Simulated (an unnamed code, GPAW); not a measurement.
CdICl: PBE in single-zeta orbitals, run from Python

These are simulated results from GPAW 26.7.0, not measurements. The cell was built from a prototype and was relaxed with r2SCAN in plane waves (unnamed code). It may be hypothetical. It is a single sheet, repeated along a and b, with vacuum along c. All runs are without spin polarisation.

The sheet's in-plane cell has a = 3.961 Å, b = 3.961 Å (γ = 120.0°), and its outermost atoms lie 3.47 Å apart along the normal. Cd is surrounded by 3 Cl at 2.75 Å and 3 I at 3.01 Å; Cl is surrounded by 3 Cd at 2.75 Å; I is surrounded by 3 Cd at 3.01 Å.

The basis is minimal: single zeta, one radial function for each shell that the log's basis lists. It describes the filled bands fairly and the empty ones poorly.

run.py reads:

```python
import json
from ase import Atoms
from gpaw import GPAW, PW, FermiDirac

atoms = Atoms(['Cd', 'Cl', 'I'],
              cell=[[3.96060047, 0.0, 0.0], [-1.98030024, 3.42998062, 0.0], [0.0, 0.0, 30.52740672]],
              scaled_positions=[[0.333333333, 0.666666667, 0.299543652], [0.666666667, 0.333333333, 0.349339094], [0.666666667, 0.333333333, 0.235568405]],
              pbc=True)
calc = GPAW(mode='lcao', basis='sz(dzp)', h=0.2, xc='PBE', kpts={'size': (6, 6, 1), 'gamma': True},
            occupations=FermiDirac(0.02), maxiter=100, legacy_gpaw=True, txt='gpaw.txt')
atoms.calc = calc
res = {'energy': atoms.get_potential_energy(force_consistent=True)}
res['electrons'] = calc.get_number_of_electrons()
res['k'] = calc.get_ibz_k_points().tolist()
res['levels'] = [calc.get_eigenvalues(kpt=i).tolist() for i in range(len(res['k']))]
points = [[0.0, 0.0, 0.0], [0.5, 0.0, 0.0], [0.333333, 0.333333, 0.0]]
bands = calc.fixed_density(kpts=points, symmetry='off', txt='bands.txt')
res['points'] = [bands.get_eigenvalues(kpt=i).tolist() for i in range(len(points))]
json.dump(res, open('results.json', 'w'))
print('free energy (eV):', round(res['energy'], 5))
```

Command: `python run.py`.

The log gpaw.txt, trimmed of paths, versions and times, then the last line on the terminal. An iter line gives the energy in eV and the logarithms of the changes of orbitals (plane waves alone) and density (c: converged):

```
___ ___ ___ _ _ _
 |   |   |_  | | | |

 | | | | | . | | | |

 |__ |  _|___|_____|  26.7.0
 |___|_|

Input parameters:
  basis: sz(dzp)
  h: 0.2
  kpts: {gamma: True,
         size: (6, 6, 1)}
  maxiter: 100
  mode: lcao
  occupations: {fixmagmom: False,
                name: fermi-dirac,
                width: 0.02}
  xc: PBE

System changes: positions, numbers, cell, pbc, initial_charges, initial_magmoms

Initialize ...

species:
  Cd:
    name:    Cadmium
    Z:       48.0
    valence: 12
    core:    36
    charge:  0.0  # [|e|]
    compensation charges:
      type: gauss
      rc: 0.38  # [Å]
      lmax: 2
    cutoffs:
      filter: 2.12  # [Å]
      core: 2.62  # [Å]
    projectors
    | kind |    occ | energy [eV] | rcut [Å] |

    |------|--------|-------------|----------|

    |   5s |  2.000 |      -5.655 |    1.191 |

    |   5p |  0.000 |      -1.186 |    1.228 |

    |   4d | 10.000 |     -11.739 |    1.164 |

    |    s |        |      21.556 |    1.191 |

    |    p |        |      26.026 |    1.228 |

    |    d |        |      15.473 |    1.164 |

    LCAO basis set for Cd:
      Name: sz(dzp)
      Number of radial functions: 3
      Number of spherical harmonics: 9
        l=0, rc=8.5781 Bohr: 5s-sz confined orbital
        l=1, rc=12.6406 Bohr: 5p-sz confined orbital
        l=2, rc=4.9062 Bohr: 4d-sz confined orbital
      Number of RI-basis functions 0

  Cl:
    name:    Chlorine
    Z:       17.0
    valence: 7
    core:    10
    charge:  0.0  # [|e|]
    compensation charges:
      type: gauss
      rc: 0.25  # [Å]
      lmax: 2
    cutoffs:
      filter: 1.40  # [Å]
      core: 1.49  # [Å]
    projectors
    | kind |    occ | energy [eV] | rcut [Å] |

    |------|--------|-------------|----------|

    |   3s |  2.000 |     -20.689 |    0.794 |

    |   3p |  5.000 |      -8.594 |    0.794 |

    |    s |        |       6.523 |    0.794 |

    |    p |        |      18.617 |    0.794 |

    |    d |        |       0.000 |    0.794 |

    LCAO basis set for Cl:
      Name: sz(dzp)
      Number of radial functions: 2
      Number of spherical harmonics: 4
        l=0, rc=5.1719 Bohr: 3s-sz confined orbital
        l=1, rc=6.2656 Bohr: 3p-sz confined orbital
      Number of RI-basis functions 0

  I:
    name:    Iodine
    Z:       53.0
    valence: 7
    core:    46
    charge:  0.0  # [|e|]
    compensation charges:
      type: gauss
      rc: 0.37  # [Å]
      lmax: 2
    cutoffs:
      filter: 2.06  # [Å]
      core: 2.90  # [Å]
    projectors
    | kind |    occ | energy [eV] | rcut [Å] |

    |------|--------|-------------|----------|

    |   5s |  2.000 |     -17.382 |    1.164 |

    |   5p |  5.000 |      -7.088 |    1.164 |

    |    s |        |       9.829 |    1.164 |

    |    p |        |      20.123 |    1.164 |

    |    d |        |       0.000 |    1.164 |

    LCAO basis set for I:
      Name: sz(dzp)
      Number of radial functions: 2
      Number of spherical harmonics: 4
        l=0, rc=5.8750 Bohr: 5s-sz confined orbital
        l=1, rc=7.5156 Bohr: 5p-sz confined orbital
      Number of RI-basis functions 0

Reference energy: -358268.863398  # eV

Spin-paired calculation

Convergence criteria:
 Maximum [total energy] change in last 3 cyles: 0.0005 eV / valence electron
 Maximum integral of absolute [dens]ity change: 0.0001 electrons / valence electron
 Maximum integral of absolute [eigenst]ate change: 4e-08 eV^2 / valence electron
 Maximum number of scf [iter]ations: 100
 (Square brackets indicate name in SCF output, whereas a 'c' in
 the SCF output indicates the quantity has converged.)

Symmetries present (total): 2

  ( 1  0  0)  ( 0 -1  0)
  ( 0  1  0)  (-1  0  0)
  ( 0  0  1)  ( 0  0  1)

36 k-points: 6 x 6 x 1 Monkhorst-Pack grid + [1/12,1/12,0.000000]
13 k-points in the irreducible part of the Brillouin zone
       k-points in crystal coordinates                weights
   0:     0.00000000    0.00000000    0.00000000          1/36
   1:     0.16666667   -0.16666667    0.00000000          2/36
   2:     0.16666667    0.00000000    0.00000000          4/36
   3:     0.16666667    0.16666667    0.00000000          2/36
   4:     0.33333333   -0.33333333    0.00000000          2/36
   5:     0.33333333   -0.16666667    0.00000000          4/36
   6:     0.33333333    0.00000000    0.00000000          4/36
   7:     0.33333333    0.16666667    0.00000000          4/36
   8:     0.33333333    0.33333333    0.00000000          2/36
   9:     0.50000000    0.00000000    0.00000000          2/36
          ...
  12:     0.50000000    0.50000000    0.00000000          1/36

Wave functions: LCAO
  Diagonalizer: Serial LAPACK
  Atomic Correction: dense with blas
  Data-type: complex

Occupation numbers: Fermi-Dirac:
  width: 0.0200  # eV

Eigensolver
   LCAO using direct dense diagonalizer

Densities:
  Coarse grid: 16*16*152 grid
  Fine grid: 32*32*304 grid
  Total Charge: 0.000000

Density mixing:
  Method: separate
  Backend: msr1
  Linear mixing parameter: 0.05
  old densities: 10
  Width of damping distribution: 1.1
  Damping of long wavelength oscillations: 20

Hamiltonian:
  XC and Coulomb potentials evaluated on a 32*32*304 grid
  Using the PBE Exchange-Correlation functional
  Interpolation: tri-quintic (5. degree polynomial)
  Poisson solver: FastPoissonSolver using
    Stencil: 8*3+1=25 point O(h^6) finite-difference Laplacian
    FFT axes: [np.int64(0), np.int64(1), np.int64(2)]
    FST axes: []

XC parameters: PBE with 2 nearest neighbor stencil

Total number of cores used: 1

Number of atoms: 3
Number of atomic orbitals: 17
Number of bands in calculation: 17
Number of valence electrons: 26
Bands to converge: occupied
Positions:
   0 Cd    -0.000000    2.286654    9.144291    ( 0.0000,  0.0000,  0.0000)
   1 Cl     1.980300    1.143327   10.664417    ( 0.0000,  0.0000,  0.0000)
   2 I      1.980300    1.143327    7.191293    ( 0.0000,  0.0000,  0.0000)

Unit cell:
           periodic     x           y           z      points  spacing
  1. axis:    yes    3.960600    0.000000    0.000000    16     0.2144
  2. axis:    yes   -1.980300    3.429981    0.000000    16     0.2144
  3. axis:    yes    0.000000    0.000000   30.527407   152     0.2008

  Lengths:   3.960600   3.960600  30.527407
  Angles:   90.000000  90.000000 120.000000

Effective grid spacing dv^(1/3) = 0.2201

iter:   1    -4.647992        c
iter:   2    -4.554562        c -1.28
iter:   3    -4.156177        c -1.31
iter:   4    -4.144958        c -1.94
iter:   5    -4.143252c       c -2.24
iter:   6    -4.141898c       c -2.64
iter:   7    -4.141878c       c -3.48
iter:   8    -4.141874c       c -3.84
iter:   9    -4.141874c       c -4.75c

Converged after 9 iterations.

Energy contributions relative to reference atoms: (reference = -358268.863398)

Kinetic:        +56.008932
Potential:      -48.870575
External:        +0.000000
XC:             -11.636578
Entropy (-ST):   -0.000000
Local:           +0.356347
SIC:             +0.000000
--------------------------
Free energy:     -4.141874
Extrapolated:    -4.141874

Showing only first 2 kpts
 Kpt  Band  Eigenvalues  Occupancy
  0    11     -4.21442    2.00000
  0    12     -4.21367    2.00000
  0    13     -2.54264    0.00000
  0    14      1.08378    0.00000

  1    11     -5.29844    2.00000
  1    12     -4.43850    2.00000
  1    13     -1.97966    0.00000
  1    14      1.94682    0.00000

Fermi level: -2.97979

Gap: 1.671 eV
Transition (v -> c):
  (s=0, k=0, n=12, [0.00, 0.00, 0.00]) -> (s=0, k=0, n=13, [0.00, 0.00, 0.00])
No difference between direct/indirect transitions

free energy (eV): -4.14187
```

The gap in the log is over the mesh alone; results.json adds the listed points. PBE in single-zeta orbitals gives a gap of 1.67 eV. On the same cell, plane-wave PBE (unnamed code, 12×12×1 k points and the special points) gives a gap of 1.59 eV and r2SCAN a gap of 2.01 eV; on shared hosts these took about 31 and 77 core-seconds on the 3-atom cell. Spin-orbit coupling, left out in all these runs, can cut or reorder the gap by tenths of an eV, up to about 1 eV with Pb or Bi.

No spin-orbit coupling is included; it can move band edges with weight on the heavy atoms by tenths of an eV.
